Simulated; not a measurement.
The calculation used DFT PBE, scalar-relativistic, plane waves, PAW. Settings: cutoff 420 eV, Γ-centred meshes spaced at most about 0.3 Å⁻¹, and about 0.25 Å⁻¹ or finer for metals (2π included), Gaussian smearing. No spin polarisation.

Temperature and zero-point effects are left out.

Two relaxed structures of SnP2:

A.

```cif
data_structure
_symmetry_space_group_name_H-M 'R-3m:H'
_symmetry_Int_Tables_number 166
_cell_length_a 4.1165
_cell_length_b 4.1165
_cell_length_c 14.5171
_cell_angle_alpha 90.000
_cell_angle_beta 90.000
_cell_angle_gamma 120.000
_cell_volume 213.04
loop_
_atom_site_label
_atom_site_type_symbol
_atom_site_symmetry_multiplicity
_atom_site_Wyckoff_symbol
_atom_site_fract_x
_atom_site_fract_y
_atom_site_fract_z
_atom_site_occupancy
Sn1 Sn 3 a 0.00000 0.00000 0.00000 1
P1 P 6 c 0.66667 0.33333 0.76028 1
```

B.

```cif
data_structure
_symmetry_space_group_name_H-M 'Pnnm'
_symmetry_Int_Tables_number 58
_cell_length_a 5.1576
_cell_length_b 6.5036
_cell_length_c 4.0003
_cell_angle_alpha 90.000
_cell_angle_beta 90.000
_cell_angle_gamma 90.000
_cell_volume 134.18
loop_
_atom_site_label
_atom_site_type_symbol
_atom_site_symmetry_multiplicity
_atom_site_Wyckoff_symbol
_atom_site_fract_x
_atom_site_fract_y
_atom_site_fract_z
_atom_site_occupancy
Sn1 Sn 2 a 0.00000 0.00000 0.00000 1
P1 P 4 g 0.16594 0.40126 0.00000 1
```

Question: Which is lower in energy, and by how much?

Answer: B is lower, by 79 meV/atom. A has space group R-3m (No. 166), 23.7 Å³/atom and no gap on its mesh; B has the marcasite type, space group Pnnm (No. 58), 22.4 Å³/atom and no gap. Counting P atoms around Sn (those within 1.25 times the shortest such distance or 1.15 times the sum of covalent radii), A and B both have Sn 6. A and B both hold P–P pairs. The denser one is the lower, and pressure would at first widen the difference. Both come from invented guesses.

Cells relaxed within their symmetry can be saddle points.
